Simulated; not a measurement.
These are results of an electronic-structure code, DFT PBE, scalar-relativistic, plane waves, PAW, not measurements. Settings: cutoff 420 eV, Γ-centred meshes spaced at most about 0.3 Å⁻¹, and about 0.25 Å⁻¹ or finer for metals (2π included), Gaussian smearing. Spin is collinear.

Each guess is relaxed in cell and atoms at zero pressure, on a coarse mesh first where it starts far from rest and then on a converged one. The steps can't lower the symmetry of the start, but it can rise. Energies are static (0 K, no zero-point motion).

Two unrelaxed guesses for GaPdC4N4:

Guess 1.

```yaml
crystal:
  lattice:
    - [5.88089, 0.00000, 0.00000]
    - [0.00000, 5.88089, 0.00000]
    - [0.00000, 0.00000, 5.88089]
  atoms:
    - { symbol: Ga, position: [0.50000, 0.50000, 0.50000] }
    - { symbol: Pd, position: [0.00000, 0.00000, 0.00000] }
    - { symbol: C, position: [0.19026, 0.19026, 0.19026] }
    - { symbol: C, position: [0.19026, 0.80974, 0.80974] }
    - { symbol: C, position: [0.80974, 0.19026, 0.80974] }
    - { symbol: C, position: [0.80974, 0.80974, 0.19026] }
    - { symbol: N, position: [0.30512, 0.30512, 0.30512] }
    - { symbol: N, position: [0.30512, 0.69488, 0.69488] }
    - { symbol: N, position: [0.69488, 0.30512, 0.69488] }
    - { symbol: N, position: [0.69488, 0.69488, 0.30512] }
```

Guess 2.

```yaml
crystal:
  lattice:
    - [5.88435, 0.00000, 0.00000]
    - [0.00000, 5.88435, 0.00000]
    - [0.00000, 0.00000, 5.88435]
  atoms:
    - { symbol: Ga, position: [0.00000, 0.00000, 0.00000] }
    - { symbol: Pd, position: [0.50000, 0.50000, 0.50000] }
    - { symbol: C, position: [0.18603, 0.18603, 0.18603] }
    - { symbol: C, position: [0.18603, 0.81397, 0.81397] }
    - { symbol: C, position: [0.81397, 0.18603, 0.81397] }
    - { symbol: C, position: [0.81397, 0.81397, 0.18603] }
    - { symbol: N, position: [0.30082, 0.30082, 0.30082] }
    - { symbol: N, position: [0.30082, 0.69918, 0.69918] }
    - { symbol: N, position: [0.69918, 0.30082, 0.69918] }
    - { symbol: N, position: [0.69918, 0.69918, 0.30082] }
```

Problem. Where do they end, and which end is lower?

Solution. Guess 1 ends lower, by 95 meV/atom. Guess 1: P-43m at 20.3 Å³/atom → P-43m at 20.5 Å³/atom; Guess 2: P-43m at 20.4 Å³/atom → P-43m at 22.6 Å³/atom. The shortest distance is 1.18 Å (C–N) in the end of guess 1 and 1.16 Å (C–N) in the end of guess 2. End of guess 1. Conventional cell: a = 5.893 Å. Ga is surrounded by 4 N at 1.88 Å; around Pd lie 4 C at 2.04 Å; C has 1 N at 1.18 Å and 1 Pd at 2.04 Å; N is surrounded by 1 C at 1.18 Å and 1 Ga at 1.88 Å. End of guess 2. Conventional cell: a = 6.088 Å. Around Ga lie 4 C at 1.97 Å; Pd is surrounded by 4 N at 2.14 Å; C is surrounded by 1 N at 1.16 Å and 1 Ga at 1.97 Å; around N lie 1 C at 1.16 Å and 1 Pd at 2.14 Å.

Ends held by symmetry can be saddle points. Even the lowest of the cells shown lies +0.45 eV/atom against the elements. Another magnetic order may lie lower. Some candidate types were left out of the draw beforehand, so a known form may be missing.
